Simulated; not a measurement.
Method: DFT PBE, scalar-relativistic, plane waves, PAW. All cells share a 420 eV cutoff and Γ-centred k meshes spaced about 0.3 Å⁻¹ or finer (0.25 for metals, 2π included). No spin polarisation.

Relaxed structures of Ca5SiN2, with energies over the first row. Coordination counts Ca or Si atoms around N (for each partner element, those within 1.25 times its shortest distance or 1.15 times the sum of covalent radii, where it is the nearest in units of that sum or under 1.3).

| # | form | sites | V (Å³/atom) | coordination | ΔE (meV/atom) |
| --- | --- | --- | --- | --- | --- |
| 1 | Cmmm | Ca 2a, 4i, 4j; Si 2c; N 4i | 21.8 | N 6 | 0 |
| 2 | I4/mmm | Ca 2b, 8g; Si 2a; N 4e | 22.2 | N 5 | 142 |

A further structure, relaxed alike:

```cif
data_structure
_symmetry_space_group_name_H-M 'I4/mcm'
_symmetry_Int_Tables_number 140
_cell_length_a 7.0138
_cell_length_b 7.0138
_cell_length_c 13.1896
_cell_angle_alpha 90.000
_cell_angle_beta 90.000
_cell_angle_gamma 90.000
_cell_volume 648.83
loop_
_atom_site_label
_atom_site_type_symbol
_atom_site_symmetry_multiplicity
_atom_site_Wyckoff_symbol
_atom_site_fract_x
_atom_site_fract_y
_atom_site_fract_z
_atom_site_occupancy
Ca1 Ca 16 l 0.84281 0.34281 0.12037 1
Ca2 Ca 4 c 0.00000 0.00000 0.00000 1
Si1 Si 4 a 0.50000 0.50000 0.25000 1
N1 N 8 h 0.83062 0.66938 0.00000 1
```

Q: Place it among the others.

A: It falls between rows 1 and 2, 68 meV/atom above row 1, with space group I4/mcm (No. 140) and 20.3 Å³/atom. Counting Ca or Si atoms around N, this cell has N 8 and row 1 has N 6. Around Ca on a site of symmetry m lie 1 N at 2.34 Å, 2 N at 2.79 Å, 4 Ca at 3.09–3.18 Å and 2 Si at 3.15 Å; Ca on a site of symmetry 4/m is surrounded by 4 N at 2.61 Å, 8 Ca at 3.09 Å and 2 Si at 3.30 Å; Si is surrounded by 10 Ca at 3.15–3.30 Å; N has 2 Ca at 2.34 Å, 2 Ca at 2.61 Å and 4 Ca at 2.79 Å.

Trial moments fell under 0.15 μB along the way in Cmmm; another start might hold them. With atoms moved at random, row 1 came back. Row 2 and the further cell had no clear such test and can be saddle points.

Wall times, where recorded: PBE single point (2 runs, 8 atoms), 43 to 44 s each on one thread; PBE cell relaxation (3 runs, 8 to 16 atoms), 2.9 to 10 min each on one thread; PBE phonon run, 7.6 min on 3 threads. They ran on Arm Neoverse V2. Launch command of the longest: `dft run input.yaml --threads 1 --pin off --max-ram 2560MiB --backend cpu --events-out ev --progress --plain --runs-dir out`. The times give a sense of scale, and aren't a controlled comparison. The hosts were shared, and the program was a development build.
